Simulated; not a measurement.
**LaTl3 (AuCu3 type): zero-pressure volume and bulk modulus with RPBE + D4**

What volume and stiffness does RPBE + D4 give for LaTl3 (AuCu3 type)?

Method: DFT RPBE + D4, scalar-relativistic, plane waves, PAW.

1 further run of the same task is left out (it didn't finish).

**1. Starting point**

The structure is cubic, space group Pm-3m (No. 221). Conventional cell: a = 4.799 Å, b = 4.799 Å, c = 4.799 Å, α = 90.00°, β = 90.00°, γ = 90.00°. La (site symmetry m-3m) has 12 Tl at 3.39 Å as nearest neighbours. Tl (site symmetry 4/mmm) is surrounded by 4 La at 3.39 Å and 8 Tl at 3.39 Å.

Structure file:

```
La Tl
1.0
     4.79900    0.00000    0.00000
     0.00000    4.79900    0.00000
     0.00000    0.00000    4.79900
La Tl
1 3
Direct
  0.00000 0.00000 0.00000
  0.00000 0.50000 0.50000
  0.50000 0.50000 0.00000
  0.50000 0.00000 0.50000
```

An earlier run on this cell at PBE gave 3.42 GPa at 27.631 Å³/atom (6×6×6 mesh), a metal on this mesh. The cell is compressed at this level.

**2. At the given cell**

input.yaml

```yaml
crystal:
  lattice:
    - [4.7989986337, 0.0, 0.0]
    - [0.0, 4.7989986337, 0.0]
    - [0.0, 0.0, 4.7989986337]
  atoms:
    - { symbol: La, position: [0.0, 0.0, 0.0] }
    - { symbol: Tl, position: [0.0, 0.5, 0.5] }
    - { symbol: Tl, position: [0.5, 0.5, 0.0] }
    - { symbol: Tl, position: [0.5, 0.0, 0.5] }
basis:
  ecutwfc: 420
  ecutrho_ratio: 4
kpoints:
  mp_grid: { grid: [6, 6, 6] }
hamiltonian:
  xc: rpbe
  dispersion: d4
scf:
  occupations: { method: gaussian, width: 0.05 }
output:
  forces: true
  stress: true
  eigenvalues: true
```

Command:

```sh
> dft run input.yaml --threads 4 --pin off --max-ram 6144MiB --backend cpu --events-out ev --progress --plain --runs-dir out
```

The runs that follow: A step to a new volume; A step to a new volume; Volume × 0.98 of the new zero; Volume × 1.02 of the new zero; Volume × 0.96 of the new zero; Volume × 1.04 of the new zero.

Before running it: what results should come out? Wanted: V0; B0; gap on the mesh; dispersion energy.

The runs gave:

| quantity | value |
| --- | --- |
| V0 | 28.693 Å³/atom |
| B0 | 47 GPa |
| gap on the mesh | none (metal) |
| dispersion energy | -580 meV/atom |
| time in all | 5.1 s |

RPBE + D4 puts the minimum at 28.69 Å³/atom, +3.8 % from the cell given, which stood at 3.4 GPa under PBE, with a bulk modulus of 47 GPa. The PAW datasets were made for PBE. Spin–orbit coupling is left out, though the cell holds Tl; in elements this heavy it can shift levels and gaps by tenths of an eV.

Run times: 8 of the runs behind this (inputs of 4 atoms) took 0.64 to 0.75 s of wall time each (median 0.73 s), on 4 threads of Intel Xeon 6975P-C (Granite Rapids). For example: PBE single point, 0.64 s. The hosts were shared, so the times are rough. The program was a development build.
